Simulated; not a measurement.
Computed with DFT PBE, scalar-relativistic, plane waves, PAW. Each cell gets a short relaxation within its symmetry: 420 eV, a coarse mesh through Γ, smearing of 0.2 eV, at most 16 steps to 0.08 eV/Å and 0.8 GPa. No spin polarisation. Energies are free energies per atom, good to about 0.1 eV/atom between metallic cells, end volumes are rough, and groups of ends are read at 0.1 Å.

Two trial cells of BRu4, not yet relaxed:

Cell 1.

```
B Ru
1.0
    -1.89736    1.89736    3.71507
     1.89736   -1.89736    3.71507
     1.89736    1.89736   -3.71507
B Ru
1 4
Direct
  0.00000 0.00000 0.00000
  0.23700 0.23700 0.00000
  0.76300 0.76300 0.00000
  0.50000 0.00000 0.50000
  0.00000 0.50000 0.50000
```

Cell 2.

```
B Ru
1.0
    -2.25295    2.25295    2.93347
     2.25295   -2.25295    2.93347
     2.25295    2.25295   -2.93347
B Ru
1 4
Cartesian
  0.0000 0.0000 2.9335
  0.0000 2.2529 0.0000
  2.2529 0.0000 0.0000
  0.0000 0.0000 1.3514
  0.0000 0.0000 4.5155
```

Task: Does the order of the two change on relaxation?

Result: As given, cell 1 is lower by 0.47 eV/atom. Relaxed, both fall into the same structure. Cell 1 goes from I4/mmm at 10.7 Å³/atom to I4/mmm at 12.8 Å³/atom and gains 0.72 eV/atom. Cell 2 goes from I4/mmm at 11.9 Å³/atom to I4/mmm at 12.8 Å³/atom and gains 1.20 eV/atom. The closest pair in cell 1 goes from B–Ru at 1.76 Å to B–Ru at 2.01 Å. The closest pair in cell 2 goes from B–Ru at 1.58 Å to B–Ru at 2.02 Å. At the end, in cell 1: B has 6 Ru at 2.01–2.03 Å; around Ru on a site of symmetry 4mm lie 1 B at 2.01 Å and 12 Ru at 2.76–2.88 Å; Ru on a site of symmetry mmm is surrounded by 2 B at 2.03 Å and 12 Ru at 2.76–2.88 Å. The lowest end among all the guesses of this search lies 0.25 eV/atom under the better of the two.

Of two of the runs behind this (PBE cell relaxation; inputs of 5 atoms), the shorter needed 12 s of wall time and the longer 16 s, on one thread of Intel Xeon 6975P-C (Granite Rapids). Launch command: `dft run input.yaml --threads 1 --pin off --max-ram 2560MiB --backend cpu --events-out ev --progress --plain --runs-dir out`. The hosts were shared, and the program was a development build.
